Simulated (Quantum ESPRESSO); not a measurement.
# ReS2 in Quantum ESPRESSO: the effect of functional

The system is ReS2.

```
Re S
1.0
     0.00000    2.97198    2.97198
     2.97198    0.00000    2.97198
     2.97198    2.97198    0.00000
Re S
1 2
Direct
  0.00000 0.00000 0.00000
  0.25000 0.25000 0.25000
  0.75000 0.75000 0.75000
```

Measurements of this composition are mostly on another form, of space group No. 2.

Alike in all runs:

```yaml
Program: Quantum ESPRESSO 7.5
Task: single point
Potentials_or_basis: SPMS 1.0 PBE
Cutoff: 884 eV
Density_cutoff: 3537 eV
k_mesh: 6 × 6 × 6
Occupations: gaussian, width 0.05 eV
Spin: collinear spin, ferromagnetic start
Starting_moments: "[3.0, 0.0, 0.0] μB"
Hubbard_terms: Re d U = 5 eV
```

```csv
functional,pressure (GPa)
PBEsol,6.5
revPBE,14.3
RPBE,?
PW91,12.5
```

**Question.** What does the run with functional RPBE give?

**Answer.** Pressure 15.1 GPa.

Caveats: the potentials were made for another functional, which shifts forces and pressure.

Runs at the PBE level aren't shown here.

Cost: 4 timed runs behind this (inputs of 3 atoms) needed 32 to 40 s of wall time each, on 2 MPI ranks of Intel Xeon Platinum 8259CL (Skylake/Cascade Lake). Among them: RPBE+U single point, 32 s; PW91+U single point, 40 s. This isn't a like-for-like benchmark. The hosts were shared with other jobs, which can slow a run.
